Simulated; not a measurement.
# MnH: the cost of one run

Computed with an electronic-structure code (DFT PBE, scalar-relativistic, plane waves, PAW, unless a step's input says otherwise).

## 1. The structure to begin with

Symmetry: Fm-3m, No. 225, cubic system. Conventional cell: a = 4.190 Å, b = 4.190 Å, c = 4.190 Å, α = 90.00°, β = 90.00°, γ = 90.00°. Ti (site symmetry m-3m) has 6 H at 2.10 Å as nearest neighbours. H (site symmetry m-3m) is surrounded by 6 Ti at 2.10 Å.

Coordinates:

```
Ti H
1.0
     0.00000    2.09511    2.09511
     2.09511    0.00000    2.09511
     2.09511    2.09511    0.00000
Ti H
1 1
Direct
  0.00000 0.00000 0.00000
  0.50000 0.50000 0.50000
```

It goes back to an entry of the Materials Project, which need not be the stable form.

This cell was relaxed beforehand with the same method: volume 9.20 Å³/atom, gap on the mesh none (metal).

## 2. Ti → Mn: the starting cell

MnH starts from the relaxed positions of TiH, with all lengths scaled by 0.930, a guess from tabulated radii. Atoms that may carry a moment start with parallel spins.

## 3. Probe: one point at the start (MnH)

File input.yaml:

```yaml
crystal:
  lattice:
    - [0.0, 1.9477388458, 1.9477388458]
    - [1.9477388458, 0.0, 1.9477388458]
    - [1.9477388458, 1.9477388458, 0.0]
  atoms:
    - { symbol: Mn, position: [0.0, 0.0, 0.0], spin: 4.0 }
    - { symbol: H, position: [0.5, 0.5, 0.5] }
basis:
  ecutwfc: 420
kpoints:
  mp_grid: { grid: [8, 8, 8] }
hamiltonian:
  xc: pbe
scf:
  occupations: { method: gaussian, width: 0.1 }
  lower_state_search: "off"
output:
  forces: true
  stress: true
  eigenvalues: true
  populations: true
magnetization:
  spin_polarized: true
```

**Question.** How long does this run take on 1 thread of an Arm CPU, shared host, and how much memory does it need?

About 1.4 s, with a peak of 0.25 GiB.
